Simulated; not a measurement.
## SrHf$_{2}$O$_{5}$ (Cmcm) at 2 levels of theory

One geometry, relaxed with PBE; plane waves with PAW potentials, scalar-relativistic. No spin polarisation. Gaps are the least over mesh and band path; pressure is positive in compression.

```cif
data_structure
_symmetry_space_group_name_H-M 'P 1'
_symmetry_Int_Tables_number 1
_cell_length_a 5.8840
_cell_length_b 5.8840
_cell_length_c 11.3606
_cell_angle_alpha 90.000
_cell_angle_beta 90.000
_cell_angle_gamma 140.569
_cell_volume 249.81
loop_
_atom_site_label
_atom_site_type_symbol
_atom_site_fract_x
_atom_site_fract_y
_atom_site_fract_z
_atom_site_occupancy
Sr1 Sr 0.19128 0.80872 0.75000 1
Sr2 Sr 0.80872 0.19128 0.25000 1
Hf1 Hf 0.87013 0.12987 0.56393 1
Hf2 Hf 0.87013 0.12987 0.93607 1
Hf3 Hf 0.12987 0.87013 0.43607 1
Hf4 Hf 0.12987 0.87013 0.06393 1
O1 O 0.04510 0.95490 0.60072 1
O2 O 0.04510 0.95490 0.89928 1
O3 O 0.30959 0.69041 0.94601 1
O4 O 0.30959 0.69041 0.55399 1
O5 O 0.95490 0.04510 0.39928 1
O6 O 0.95490 0.04510 0.10072 1
O7 O 0.69041 0.30959 0.44601 1
O8 O 0.69041 0.30959 0.05399 1
O9 O 0.18128 0.81872 0.25000 1
O10 O 0.81872 0.18128 0.75000 1
```

```csv
level,cutoff (eV),k mesh,gap (eV),pressure (GPa)
PBE,420,6×6×2,4.52,0.0
```

Task: What comes out on the same cell with r2SCAN?

Result:
| level | cutoff (eV) | k mesh | gap (eV) | pressure (GPa) |
| --- | --- | --- | --- | --- |
| r2SCAN | 500 | 6×6×2 | 4.97 | -3.4 |

Spin-orbit coupling matters for the bands of heavy elements and is left out.

The cell was found from a proposed guess, not taken from experiment.

Wall times with 16 atoms in the input, where recorded: PBE cell relaxation (2 runs), 31 s to 1.8 min each; PBE single point, 84 s; r2SCAN single point, 2.3 min. They ran on one thread of AMD EPYC 9R45 (Zen 5). Launch command: `dft run input.yaml --threads 1 --pin off --max-ram 2560MiB --backend cpu --events-out ev --progress --plain --runs-dir out`. This isn't a like-for-like benchmark. The hosts were shared, and the program was a development build.
